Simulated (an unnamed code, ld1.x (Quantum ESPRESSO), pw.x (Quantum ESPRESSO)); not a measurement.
**From atom to crystal: ultrasoft potential for Tb**

- Element: Tb (Z = 65)
- Generator: ld1.x (Quantum ESPRESSO) 7.5
- Type: ultrasoft
- Functional: PBEsol
- Relativity: scalar-relativistic
- Frozen core: [Kr] 4d10
- Valence charge: 19
- Reference configuration: 4f8 5s2 5p6 5d1 6s2 6p0
- Partial waves: 5s (bound): rcut 1.70, rcutus 2.20 bohr; 6s (bound): rcut 1.70, rcutus 2.20 bohr; 5p (bound): rcut 2.50, rcutus 2.95 bohr; 6p (bound, empty): rcut 2.50, rcutus 2.95 bohr; 5d (bound): rcut 1.55, rcutus 1.95 bohr; 5d channel at 2.2 Ry: rcut 1.55, rcutus 1.95 bohr; 4f (bound): rcut 1.10, rcutus 1.50 bohr; 4f channel at 0.25 Ry: rcut 1.10, rcutus 1.50 bohr
- Local potential: all-electron potential smoothed inside 1.40 bohr (lloc = -1)
- Core correction: none
- Augmentation charge: PSQ, radius 0.80 bohr

Atomic tests: ghost test: ghost state, extra bound levels that the all-electron valence spectrum of the same l lacks: s at -31.9 eV (p not tested); a true bound ghost makes a file unfit for plane-wave use (spherical-Bessel basis up to 400 Ry, 20 bohr box); configuration tests: test run stopped at test 1 of 7 (negative rho); lowest eigenvalue of the overlap operator: -0.70 (p channel); it is negative, so in a basis up to 400 Ry S is not positive definite.

Crystal test: diamond Tb in pw.x 7.5, no spin, 8³ k-points, Fermi–Dirac smearing 0.01 Ry, cutoffs 135/900 Ry. The lattice is a test structure that the element need not adopt, and mesh and smearing are coarse. Spin polarisation and strong correlation are left out, which matters for this element.

pw.x input:

```
&control
  calculation='scf', prefix='x', pseudo_dir='./', outdir='./tmp', tstress=.true., disk_io='none'
/
&system
  ibrav=0, nat=2, ntyp=1, ecutwfc=135, ecutrho=900, nbnd=29,
  occupations='smearing', smearing='fd', degauss=0.01
/
&electrons
  conv_thr=1e-09, mixing_beta=0.4, electron_maxstep=70
/
ATOMIC_SPECIES
Tb 1.0 Tb.UPF
CELL_PARAMETERS angstrom
  0.00000000 2.74160525 2.74160525
  2.74160525 0.00000000 2.74160525
  2.74160525 2.74160525 0.00000000
ATOMIC_POSITIONS crystal
Tb 0.0000 0.0000 0.0000
Tb 0.2500 0.2500 0.2500
K_POINTS automatic
8 8 8 0 0 0
```

```bash
pw.x < Tb.scf.in > Tb.scf.out
```

Q: How does the run end?

A: Failed (cdiaghg: S matrix not positive definite). The atomic test gives a lowest overlap eigenvalue of -0.70 in the p channel. The largest radius (2.95 bohr) exceeds half the bond length (2.24 bohr), so the spheres overlap, which is one possible source of error among others. Note: ghost state, extra bound levels that the all-electron valence spectrum of the same l lacks: s at -31.9 eV (p not tested). A true bound ghost makes a file unfit for plane-wave use. Its overlap operator is not positive definite. Atomic configuration tests: test run stopped at test 1 of 7 (negative rho). The logarithmic derivative shows an extra or strongly shifted pseudo pole above the reference energy (p near 1.28 Ry). The log shows:

```
Message from routine setup:
     using ibrav=0 with symmetry is DISCOURAGED, use correct ibrav instead
     lattice parameter (alat)  =       7.3269  a.u.
     unit-cell volume          =     278.1259 (a.u.)^3
     number of electrons       =        38.00
     number of Kohn-Sham states=           29
     kinetic-energy cutoff     =     135.0000  Ry
     charge density cutoff     =     900.0000  Ry
     scf convergence threshold =      1.0E-09
     Exchange-correlation= PBESOL
     number of k points=    29  Fermi-Dirac smearing, width (Ry)=  0.0100
     Error in routine cdiaghg (79):
     S matrix not positive definite
```
